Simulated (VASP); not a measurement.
# Mg: band structure

Mg, Im-3m (no. 229), 1 atom in the cell. LDA; PAW potentials Mg (LDA set).

What the run is for: bands; Route: KPOINTS_OPT.

## Input

INCAR:
```
GGA = CA ; ISMEAR = 0
SIGMA = 0.04 ; LWAVE = F
LCHARG = F ; NBANDS = 25
PREC = Accurate ; LASPH = T
LREAL = F ; ALGO = Normal
EDIFF = 1E-7 ; NELM = 120
GGA_COMPAT = F ; ENCUT = 500
```

KPOINTS:
```
Automatic mesh
0
Gamma
  24 24 24
  0 0 0
```

KPOINTS_OPT:
```
path GHNGPH,PN
12
line-mode
reciprocal
 0.0000000000  0.0000000000  0.0000000000  G
 0.5000000000 -0.5000000000  0.5000000000  H

 0.5000000000 -0.5000000000  0.5000000000  H
 0.0000000000  0.0000000000  0.5000000000  N

 0.0000000000  0.0000000000  0.5000000000  N
 0.0000000000  0.0000000000  0.0000000000  G

 0.0000000000  0.0000000000  0.0000000000  G
 0.2500000000  0.2500000000  0.2500000000  P

 0.2500000000  0.2500000000  0.2500000000  P
 0.5000000000 -0.5000000000  0.5000000000  H

 0.2500000000  0.2500000000  0.2500000000  P
 0.0000000000  0.0000000000  0.5000000000  N
```

POSCAR:
```
Mg
1.0
   -1.7727644967      1.7727644967      1.7727644967
    1.7727644967     -1.7727644967      1.7727644967
    1.7727644967      1.7727644967     -1.7727644967
Mg
1
Direct
    0.0000000000      0.0000000000      0.0000000000
```

Commands:
```
cat potpaw_LDA.64/Mg/POTCAR > POTCAR
mpirun -np 1 vasp_std > vasp.out
```

## Result

- Smallest gap over path and mesh (eV): 0.000
- Fermi level (eV): 2.644

VASP 6.6.1 took 162 s on 1 core (AMD EPYC 7R43 (Zen 3)), a shared host.
